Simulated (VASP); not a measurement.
**AlAs (zincblende): a HSE06 single-point calculation in VASP**

INCAR

```
PRECFOCK = Fast
LASPH = .TRUE.
LREAL = .FALSE.
ALGO = Normal
ENCUT = 520
GGA = PE
AEXX = 0.25
IBRION = -1
ISMEAR = 0
SIGMA = 0.01
PREC = Accurate
ISTART = 1
NBANDS = 11
NELM = 120
ISIF = 2
NSW = 0
EDIFF = 1E-7
LHFCALC = .TRUE.
LWAVE = .FALSE.
HFSCREEN = 0.2079
LCHARG = .FALSE.
```

The run starts from the orbitals of a PBE run on the same cell and mesh.

KPOINTS

```
KPOINTS created by Atomic Simulation Environment
0
Gamma
6 6 6
0 0 0
```

KPOINTS_OPT

```
special points
6
Reciprocal
0.0000000000 0.0000000000 0.0000000000 1
0.5000000000 0.0000000000 0.5000000000 1
0.5000000000 0.2500000000 0.7500000000 1
0.3750000000 0.3750000000 0.7500000000 1
0.5000000000 0.5000000000 0.5000000000 1
0.6250000000 0.2500000000 0.6250000000 1
```

POSCAR

```
Al As
 1.0000000000000000
    -0.0000000000000000    2.8389246377092618    2.8389246377092618
     2.8389246377092618    0.0000000000000000    2.8389246377092618
     2.8389246377092618    2.8389246377092618    0.0000000000000000
 Al  As
   1   1
Cartesian
  0.0000000000000000  0.0000000000000000  0.0000000000000000
  1.4194623188546309  1.4194623188546309  1.4194623188546309
```

VASP ran with the recommended PBE PAW datasets (8 valence electrons in the cell).

OSZICAR

```
N       E                     dE             d eps       ncg     rms          rms(c)
DAV:   1    -0.109633781140E+02   -0.10963E+02   -0.72182E-01   461   0.458E+00    0.896E+00
DAV:   2    -0.109666863027E+02   -0.33082E-02   -0.79635E-03   406   0.552E-01    0.580E+00
DAV:   3    -0.109657142556E+02    0.97205E-03   -0.40127E-04   414   0.118E-01    0.350E+00
DAV:   4    -0.109653558122E+02    0.35844E-03   -0.13128E-04   409   0.568E-02    0.205E+00
DAV:   5    -0.109652341945E+02    0.12162E-03   -0.40464E-05   409   0.320E-02    0.118E+00
DAV:   6    -0.109651938537E+02    0.40341E-04   -0.11550E-05   421   0.181E-02    0.674E-01
DAV:   7    -0.109651812289E+02    0.12625E-04   -0.36073E-06   397   0.105E-02    0.387E-01
DAV:   8    -0.109651768013E+02    0.44276E-05   -0.13258E-06   412   0.643E-03    0.220E-01
DAV:   9    -0.109651757220E+02    0.10793E-05   -0.47968E-07   409   0.390E-03    0.124E-01
DAV:  10    -0.109651754603E+02    0.26169E-06   -0.17971E-07   376   0.243E-03    0.696E-02
DAV:  11    -0.109651755611E+02   -0.10075E-06   -0.51392E-08   219   0.143E-03    0.411E-02
DAV:  12    -0.109651756573E+02   -0.96185E-07   -0.24675E-08   200   0.105E-03
   1 F= -.10965176E+02 E0= -.10965176E+02  d E =-.446319E-49
       N       E                     dE             ncg
DAV:   1     0.175600547587E+03   -0.12102E+04      132
DAV:   2     0.473922748567E+02   -0.12821E+03      164
DAV:   3     0.387905185304E+02   -0.86018E+01      164
DAV:   4     0.386990608632E+02   -0.91458E-01      170
DAV:   5     0.386979431326E+02   -0.11177E-02      173
DAV:   6     0.386979048525E+02   -0.38280E-04      178
DAV:   7     0.386979036925E+02   -0.11601E-05      154
DAV:   8     0.386979036409E+02   -0.51535E-07      162
```

From OUTCAR

```
k-points           NKPTS =     16   k-points in BZ     NKDIM =    216   number of bands    NBANDS=     11

   NELECT =       8.0000    total number of electrons

   dimension x,y,z NGX =    30 NGY =   30 NGZ =   30
   dimension x,y,z NGXF=    60 NGYF=   60 NGZF=   60

  energy-cutoff  :      520.00
  volume of cell :       45.76
      direct lattice vectors                 reciprocal lattice vectors
     0.000000000  2.838924638  2.838924638    -0.176123027  0.176123027  0.176123027
     2.838924638  0.000000000  2.838924638     0.176123027 -0.176123027  0.176123027
     2.838924638  2.838924638  0.000000000     0.176123027  0.176123027 -0.176123027

 k-points in reciprocal lattice and weights: KPOINTS created by Atomic Simulation Env
   0.00000000  0.00000000  0.00000000       0.005
   0.16666667  0.00000000  0.00000000       0.037
   0.33333333  0.00000000  0.00000000       0.037
   0.50000000  0.00000000  0.00000000       0.019
   0.16666667  0.16666667  0.00000000       0.028
   0.33333333  0.16666667  0.00000000       0.111
   0.50000000  0.16666667  0.00000000       0.111
  -0.33333333  0.16666667  0.00000000       0.111
   ...

 E-fermi :   3.4568

 k-point     1 :       0.0000    0.0000    0.0000
  band No.  band energies     occupation
      1      -9.6725      2.00000
      2       3.3547      2.00000
      3       3.3547      2.00000
      4       3.3547      2.00000
      5       6.2068      0.00000
      6       8.4845      0.00000
      7       8.4845      0.00000
      8       8.4845      0.00000
      9      13.1864      0.00000
     10      13.4215      0.00000
     11      13.4215      0.00000

 k-point     2 :       0.1667    0.0000    0.0000
  band No.  band energies     occupation
      1      -9.3755      2.00000
      2       1.1517      2.00000
      3       3.0752      2.00000
      4       3.0752      2.00000
      5       6.9728      0.00000
      6       8.9497      0.00000
      7       8.9497      0.00000
      8       9.4159      0.00000
      9      12.5831      0.00000
     10      12.5831      0.00000
     11      14.0899      0.00000

 k-point     3 :       0.3333    0.0000    0.0000
  band No.  band energies     occupation
      1      -8.6215      2.00000
      2      -1.5137      2.00000
      3       2.6387      2.00000
      4       2.6387      2.00000
      5       6.4784      0.00000
      6       9.0900      0.00000
      7       9.0900      0.00000
      8      11.8317      0.00000
      9      13.4524      0.00000
     10      13.4524      0.00000
     11      13.7187      0.00000

 k-point     4 :       0.5000    0.0000    0.0000
  band No.  band energies     occupation
      1      -8.0933      2.00000
      2      -2.7244      2.00000
      3       2.4596      2.00000
      4       2.4596      2.00000
      5       6.2359      0.00000
      6       8.8923      0.00000
      7       8.8923      0.00000
      8      12.0387      0.00000
      9      15.6409      0.00000
     10      16.1456      0.00000
     11      16.1456      0.00000

 k-point     5 :       0.1667    0.1667    0.0000
  band No.  band energies     occupation
      1      -9.2750      2.00000
      2       1.2647      2.00000
      3       2.5228      2.00000
      4       2.5228      2.00000
      5       7.4097      0.00000
      6       8.1230      0.00000
      7       9.8896      0.00000
      8       9.8896      0.00000
      9      11.2065      0.00000
     10      13.9348      0.00000
     11      15.0677      0.00000

 k-point     6 :       0.3333    0.1667    0.0000
  band No.  band energies     occupation
      1      -8.6599      2.00000
      2      -0.7900      2.00000
      3       1.8480      2.00000
      4       2.0353      2.00000
      5       7.1916      0.00000
      6       8.7426      0.00000
      7       9.7700      0.00000
      8      10.5220      0.00000
      9      13.2225      0.00000
     10      14.6121      0.00000
     11      15.4491      0.00000

 k-point     7 :       0.5000    0.1667    0.0000
  band No.  band energies     occupation
      1      -7.9737      2.00000
      2      -2.3834      2.00000
      3       1.1119      2.00000
      4       1.9921      2.00000
      5       7.0784      0.00000
      6       8.9838      0.00000
      7      10.0542      0.00000
      8      11.4640      0.00000
      9      14.0920      0.00000
     10      15.9537      0.00000
     11      16.3841      0.00000

 k-point     8 :      -0.3333    0.1667    0.0000
  band No.  band energies     occupation
      1      -8.1621      2.00000
      2      -1.9889      2.00000
      3       0.8847      2.00000
      4       2.4050      2.00000
      5       7.4308      0.00000
      6       9.0571      0.00000
      7       9.7145      0.00000
      8      11.8057      0.00000
      9      12.8086      0.00000
     10      14.5138      0.00000
     11      16.1269      0.00000

 k-point     9 :      -0.1667    0.1667    0.0000
  band No.  band energies     occupation
      1      -8.9169      2.00000
      2      -0.1895      2.00000
      3       1.5736      2.00000
      4       2.9863      2.00000
      5       7.8791      0.00000
      6       8.9210      0.00000
      7       9.2516      0.00000
      8      10.1640      0.00000
      9      11.5490      0.00000
     10      14.0076      0.00000
     11      15.8556      0.00000

 k-point    10 :       0.3333    0.3333    0.0000
  band No.  band energies     occupation
      1      -8.2434      2.00000
      2      -1.2935      2.00000
      3       1.4197      2.00000
      4       1.4197      2.00000
      5       6.0388      0.00000
      6       7.1013      0.00000
      7      12.6071      0.00000
      8      12.6071      0.00000
      9      13.4706      0.00000
     10      15.4633      0.00000
     11      18.1993      0.00000

 k-point    11 :       0.5000    0.3333    0.0000
  band No.  band energies     occupation
      1      -7.6722      2.00000
      2      -2.1986      2.00000
      3       0.3603      2.00000
      4       1.2849      2.00000
      5       6.1447      0.00000
      6       7.8516      0.00000
      7      12.3631      0.00000
      8      12.7407      0.00000
      9      15.2757      0.00000
     10      16.1857      0.00000
     11      17.6856      0.00000

 k-point    12 :      -0.3333    0.3333    0.0000
  band No.  band energies     occupation
      1      -7.6301      2.00000
      2      -2.1641      2.00000
      3      -0.4313      2.00000
      4       1.6972      2.00000
      5       6.6829      0.00000
      6      10.6023      0.00000
      7      11.7037      0.00000
      8      12.0036      0.00000
      9      12.3433      0.00000
     10      13.2872      0.00000
     11      18.8332      0.00000

 k-point    13 :       0.5000    0.5000    0.0000
  band No.  band energies     occupation
      1      -7.4756      2.00000
      2      -2.5872      2.00000
      3       0.9980      2.00000
      4       0.9980      2.00000
      5       5.4575      0.00000
      6       6.3438      0.00000
      7      14.9334      0.00000
      8      14.9334      0.00000
      9      16.3162      0.00000
     10      17.0961      0.00000
     11      17.0961      0.00000

 k-point    14 :       0.5000    0.3333    0.1667
  band No.  band energies     occupation
      1      -8.0345      2.00000
      2      -1.6881      2.00000
      3       0.4400      2.00000
      4       1.5989      2.00000
      5       7.7953      0.00000
      6       8.7638      0.00000
      7       9.3681      0.00000
      8      12.3379      0.00000
      9      13.6965      0.00000
     10      15.2390      0.00000
     11      17.5373      0.00000

 k-point    15 :      -0.3333    0.3333    0.1667
  band No.  band energies     occupation
      1      -7.6297      2.00000
      2      -2.2390      2.00000
      3      -0.0501      2.00000
      4       1.1912      2.00000
      5       8.0664      0.00000
      6       8.7952      0.00000
      7      11.0387      0.00000
      8      11.7514      0.00000
      9      12.7921      0.00000
     10      16.0391      0.00000
     11      17.3394      0.00000

 k-point    16 :      -0.3333    0.5000    0.1667
  band No.  band energies     occupation
      1      -7.4486      2.00000
      2      -2.3259      2.00000
      3       0.1972      2.00000
      4       0.4820      2.00000
      5       7.2645      0.00000
      6       8.2664      0.00000
      7      11.5054      0.00000
      8      12.1958      0.00000
      9      15.1749      0.00000
     10      16.8658      0.00000
     11      17.1769      0.00000

  Total       -0.0091508     -0.0091508     -0.0091508      0.0000000     -0.0000000     -0.0000000
  in kB       -0.3203901     -0.3203901     -0.3203901      0.0000000     -0.0000000     -0.0000000
  external PRESSURE =      -0.3203901 kB  Pullay stress =       0.0000000 kB

 POSITION                                       TOTAL-FORCE (eV/Angst)
 -----------------------------------------------------------------------------------
      0.00000      0.00000      0.00000        -0.000000     -0.000000     -0.000000
      1.41946      1.41946      1.41946         0.000000      0.000000      0.000000
 -----------------------------------------------------------------------------------
    total drift:                               -0.000000     -0.000000     -0.000000

  FREE ENERGIE OF THE ION-ELECTRON SYSTEM (eV)
  ---------------------------------------------------
  free  energy   TOTEN  =       -10.9651756573 eV

  energy  without entropy=      -10.9651756573  energy(sigma->0) =      -10.96517566
```

```json
{
  "gap between bands v and c": "2.10 eV",
  "least direct gap": "2.85 eV",
  "pressure": "0.0 GPa"
}
```

Band v is the last that the valence electrons fill when counted band by band, and c is the next.
